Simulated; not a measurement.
A trial structure of Tl2Se was built thus: random cell by space group and Wyckoff sites (P1, No. 1). Its size is a rough estimate.

```xyz
3
Lattice="4.0227 0.0000 0.0000 1.2130 4.7220 0.0000 0.0642 2.2246 5.9988" Properties=species:S:1:pos:R:3 pbc="T T T"
Tl    2.6367    3.2923    1.8522
Tl    2.5903    3.1695    4.7266
Se    3.8208    5.2902    2.1960
```

All numbers below come from an electronic-structure code, DFT PBE, scalar-relativistic, plane waves, PAW. Cutoff 420 eV, Gaussian smearing, Γ-centred meshes. Cell and atoms relax first on a coarse mesh, the cell is then made exact in the group found at 0.06 to 0.08 Å, and last on a converged mesh; the steps can't lower the symmetry of their start. No spin polarisation.

A guess keeps its type if space group and coordination stay and the shape of the cell changes little (axis ratios within about 15 %, angles within 6°); the volume may change.

Task: Does it keep its structure type, or change into something else?

Result: It doesn't keep its type. The symmetry goes from P1 (No. 1) to R3m (No. 160). The end has the anti-3R molybdenite type. The volume per atom shrinks by 4.7 %, from 38.0 to 36.2 Å³. The shortest distance goes from 2.35 Å (Tl–Se) to 3.07 Å (Tl–Se). Counting neighbours within 15 % of an atom's shortest distance, the start has Se 1, Tl 1 and the end Se 6, Tl 3. In detail, at the end around Tl on its first site lie 3 Se at 3.07 Å; Tl on its second site has 3 Se at 3.08 Å; Se is surrounded by 6 Tl at 3.07–3.08 Å.

```cif
data_structure
_symmetry_space_group_name_H-M 'R3m:H'
_symmetry_Int_Tables_number 160
_cell_length_a 4.2887
_cell_length_b 4.2887
_cell_length_c 20.4613
_cell_angle_alpha 90.000
_cell_angle_beta 90.000
_cell_angle_gamma 120.000
_cell_volume 325.92
loop_
_atom_site_label
_atom_site_type_symbol
_atom_site_symmetry_multiplicity
_atom_site_Wyckoff_symbol
_atom_site_fract_x
_atom_site_fract_y
_atom_site_fract_z
_atom_site_occupancy
Tl1 Tl 3 a 0.00000 0.00000 0.11206 1
Tl2 Tl 3 a 0.66667 0.33333 0.26785 1
Se1 Se 3 a 0.66667 0.33333 0.02374 1
```

The last run used a 10×10×6 mesh (in the run's order of axes) for its 3-atom cell and Gaussian smearing of 0.10 eV. The end has Cm (No. 8) at a tolerance of 0.01 Å; the cell shown is made exact in the group found at 0.02 Å. No dispersion correction is applied, so the spacing and binding between layers, chains or molecules are poorly described. Spin–orbit coupling, which can matter for Tl, is left out. A structure relaxed within its symmetry needn't be a true minimum.

Time and hardware: of two of the runs behind this (PBE cell relaxation; inputs of 3 atoms), the shorter took 67 s of wall time and the longer 9.7 min, on one thread of Arm Neoverse V1. Launch command: `dft run input.yaml --threads 1 --pin off --max-ram 2560MiB --backend cpu --events-out ev --progress --plain --runs-dir out`. The hosts were shared, and the program was a development build.
